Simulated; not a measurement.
Theory: DFT PBE, scalar-relativistic, plane waves, PAW. Settings: cutoff 420 eV, Γ-centred meshes spaced at most about 0.3 Å⁻¹, and about 0.25 Å⁻¹ or finer for metals (2π included), Gaussian smearing. No spin polarisation.

All energies are static (0 K, no zero-point motion).

Two relaxed structures of MgZr₂O₃:

A. Space group I4/mmm (No. 139), tetragonal, a = 3.575 Å, c = 13.419 Å. Mg is surrounded by 4 O at 2.53 Å and 8 Zr at 3.31 Å; Zr has 5 O at 2.14–2.16 Å and 4 Mg at 3.31 Å; O on a site of symmetry -4m2 is surrounded by 4 Zr at 2.16 Å and 4 O at 2.53 Å; around O on a site of symmetry 4/mmm lie 2 Zr at 2.14 Å and 4 Mg at 2.53 Å.

B. Space group P-62m (No. 189), hexagonal, a = 5.393 Å, c = 3.095 Å. Around Mg lie 3 O at 2.24 Å; around Zr lie 6 O at 2.24 Å and 5 Zr at 3.09–3.11 Å; around O lie 1 Mg at 2.24 Å and 4 Zr at 2.24 Å.

Question: Which is lower in energy, and by how much?

Answer: B is lower, by 57 meV/atom. A has space group I4/mmm (No. 139), 14.3 Å³/atom and no gap on its mesh; B has space group P-62m (No. 189), 13.0 Å³/atom and no gap. Counting O atoms around Mg and Zr (those within 1.25 times the shortest such distance or 1.15 times the sum of covalent radii; the shortest distance is added where it is long for a bond), A has Mg 4 from 2.5 Å, Zr 5 and B has Mg 3, Zr 6. The denser one is the lower, and pressure would at first widen the difference. Both come from invented guesses. The lowest form computed isn't among them: it has Mg and Zr ordered on rock salt sites, space group P-3m1 (No. 164), 11.3 Å³/atom and lies 93 meV/atom below the best shown.

Cells relaxed within their symmetry can be saddle points. Some candidate types were left out of the draw beforehand, so a known form may be missing.
